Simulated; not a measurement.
Eigenvalues along a path: AuCl (CsCl type)

```yaml
crystal:
  lattice:
    - [2.52209, 0.00000, 0.00000]
    - [0.00000, 2.52209, 0.00000]
    - [0.00000, 0.00000, 2.52209]
  atoms:
    - { symbol: Au, position: [0.00000, 0.00000, 0.00000] }
    - { symbol: Cl, position: [0.50000, 0.50000, 0.50000] }
```

The cell comes from a relaxation on PAW files under the same functional, begun from a prototype that needn't be the stable phase.

Level of theory: DFT with PBE, scalar-relativistic, in the program; a Γ-centred 14×14×14 k mesh, Fermi–Dirac smearing of 0.08 eV, no spin polarisation. PAW: frozen-core files, cutoff 420 eV.

This run: volume at 0.4 of the series' base cell.

Spin–orbit coupling is left out, which matters for the heavy atoms. The structure type is held throughout; the real material can change phase at far lower pressure. At this compression frozen-core PAW has no all-electron check here.

Path points, in fractions of the reciprocal vectors: Γ (0.000, 0.000, 0.000), X (0.000, 0.500, 0.000), M (0.500, 0.500, 0.000), R (0.500, 0.500, 0.500). The distance column jumps between branches of the path. Levels in eV from the Fermi level; bands 5 to 15, counted from the lowest band of the run. The gap is zero, the pressure 584.6 GPa.

```
# k(1/Å) point b5 b6 b7 b8 b9 b10 b11 b12 b13 b14 b15
0.000 Γ -28.11 -14.64 -14.64 -7.86 -7.86 -7.86 -7.63 -7.63 -7.63 1.82 6.10
0.156 - -28.01 -14.65 -14.59 -8.84 -8.84 -8.11 -7.61 -6.60 -6.60 2.15 5.73
0.311 - -27.71 -14.78 -14.46 -9.85 -9.85 -8.57 -7.54 -5.44 -5.44 2.88 4.79
0.467 - -27.22 -15.24 -14.25 -10.77 -10.77 -8.73 -7.43 -4.27 -4.27 3.55 3.59
0.623 - -26.58 -16.12 -13.98 -11.56 -11.56 -8.30 -7.29 -3.09 -3.09 2.35 4.00
0.779 - -25.80 -17.29 -13.70 -12.20 -12.20 -7.38 -7.16 -1.92 -1.92 1.23 4.26
0.934 - -24.96 -18.50 -13.43 -12.67 -12.67 -7.04 -6.25 -0.80 -0.80 0.34 4.35
1.090 - -24.19 -19.52 -13.25 -12.95 -12.95 -6.95 -5.27 -0.24 0.13 0.13 4.29
1.246 X -23.83 -19.97 -13.18 -13.05 -13.05 -6.93 -4.86 -0.44 0.54 0.54 4.23
1.401 - -23.84 -19.84 -13.16 -13.09 -12.99 -7.12 -4.88 -0.49 0.29 0.44 4.40
1.557 - -23.86 -19.47 -13.43 -12.86 -12.79 -7.62 -4.96 -1.23 -0.42 1.00 2.96
1.713 - -23.91 -18.88 -13.77 -12.55 -12.48 -8.28 -5.08 -2.26 -1.40 1.64 2.10
1.868 - -23.97 -18.12 -14.09 -12.27 -12.06 -8.96 -5.20 -3.28 -2.52 0.64 3.45
2.024 - -24.04 -17.22 -14.34 -12.21 -11.56 -9.56 -5.21 -4.17 -3.64 0.05 4.89
2.180 - -24.11 -16.24 -14.49 -12.51 -11.03 -10.02 -5.05 -4.87 -4.64 -0.19 6.34
2.336 - -24.16 -15.25 -14.56 -13.14 -10.59 -10.31 -5.38 -5.32 -4.82 -0.18 7.72
2.491 M -24.18 -14.59 -14.59 -13.70 -10.40 -10.40 -5.67 -5.47 -4.71 -0.13 8.57
2.711 - -24.15 -15.61 -14.57 -12.85 -10.65 -10.31 -5.20 -5.12 -4.93 -0.21 7.35
2.932 - -24.20 -16.65 -14.54 -12.11 -11.11 -10.05 -5.48 -4.77 -3.82 0.05 6.10
3.152 - -24.62 -16.92 -14.51 -11.87 -11.41 -9.64 -6.15 -4.80 -2.43 1.24 5.54
3.372 - -25.46 -16.27 -14.50 -12.00 -11.40 -9.13 -6.76 -5.06 -1.81 2.59 6.22
3.592 - -26.45 -15.19 -14.53 -12.07 -11.03 -8.59 -7.25 -5.32 -2.56 3.39 6.98
3.812 - -27.33 -14.58 -14.57 -11.26 -10.29 -8.10 -7.59 -5.71 -4.20 3.74 5.41
4.033 - -27.91 -14.62 -14.58 -9.53 -9.19 -7.79 -7.76 -6.44 -6.04 2.50 5.70
4.253 Γ -28.11 -14.64 -14.64 -7.86 -7.86 -7.86 -7.63 -7.63 -7.63 1.82 6.10
4.523 - -27.81 -14.58 -14.58 -10.10 -8.88 -8.88 -6.62 -6.62 -5.81 2.87 5.92
4.792 - -26.97 -14.47 -14.47 -12.14 -10.02 -10.02 -5.43 -5.43 -4.72 5.05 5.90
5.062 - -25.79 -14.64 -14.64 -13.34 -10.77 -10.77 -4.64 -4.22 -4.22 3.82 6.66
5.332 - -24.57 -15.50 -15.50 -13.35 -10.50 -10.50 -6.21 -3.10 -3.10 2.18 7.99
5.601 - -23.49 -16.69 -16.69 -12.46 -9.35 -9.35 -8.63 -2.18 -2.18 2.13 6.44
5.871 - -22.38 -17.74 -17.74 -13.80 -7.82 -7.69 -7.69 -1.57 -1.57 2.49 3.91
6.141 - -20.96 -18.43 -18.43 -16.54 -5.77 -5.77 -4.56 -1.50 -1.50 1.72 1.72
6.410 R -19.35 -18.67 -18.67 -18.67 -4.50 -4.50 -2.01 -2.01 -2.01 0.89 0.89
6.631 - -20.66 -18.53 -18.48 -17.02 -5.71 -5.25 -3.15 -2.98 -0.71 0.85 1.83
6.851 - -21.91 -18.10 -17.97 -14.78 -7.49 -7.37 -5.03 -3.62 0.71 1.31 2.59
7.071 - -22.83 -17.42 -17.41 -12.30 -9.39 -9.14 -6.89 -3.99 0.51 2.78 3.18
7.291 - -23.42 -17.34 -16.51 -10.56 -10.27 -10.14 -8.10 -4.33 0.27 2.80 4.54
7.511 - -23.73 -18.06 -15.43 -11.69 -10.76 -9.71 -6.18 -4.62 0.04 2.92 5.21
7.732 - -23.84 -19.01 -14.32 -12.51 -11.95 -8.43 -4.83 -3.38 -0.17 2.93 3.36
7.952 - -23.84 -19.72 -13.42 -13.01 -12.76 -7.33 -4.88 -0.80 -0.34 1.16 4.33
8.172 X -23.83 -19.97 -13.18 -13.05 -13.05 -6.93 -4.86 -0.44 0.54 0.54 4.23
9.934 R -19.35 -18.67 -18.67 -18.67 -4.50 -4.50 -2.01 -2.01 -2.01 0.89 0.89
10.089 - -20.25 -18.57 -18.57 -17.63 -5.45 -4.51 -2.66 -2.66 -1.42 0.83 1.57
10.245 - -21.27 -18.28 -18.28 -16.19 -7.17 -4.53 -3.88 -3.88 -0.69 0.61 2.89
10.401 - -22.15 -17.81 -17.81 -14.60 -8.94 -5.22 -5.22 -4.57 -0.27 0.23 4.36
10.556 - -22.87 -17.18 -17.18 -12.91 -10.55 -6.57 -6.57 -4.61 -0.37 -0.10 5.88
10.712 - -23.44 -16.43 -16.43 -11.88 -11.12 -7.87 -7.87 -4.65 -1.24 -0.07 7.35
10.868 - -23.85 -15.63 -15.63 -12.88 -9.26 -9.06 -9.06 -4.68 -2.41 -0.09 8.69
11.023 - -24.10 -14.91 -14.91 -13.50 -10.01 -10.01 -7.40 -4.70 -3.87 -0.12 8.82
11.179 M -24.18 -14.59 -14.59 -13.70 -10.40 -10.40 -5.67 -5.47 -4.71 -0.13 8.57
```

Timing: the run behind this (2 atoms in its input) took 3.6 s on one thread of Arm Neoverse V1, with a peak memory of 0.29 GiB. Launch command: `dft run input.yaml --threads 1 --pin off --max-ram 2048MiB --backend cpu --events-out ev --progress --plain --runs-dir out`. The host was shared, so the time is rough. The program was a development build.
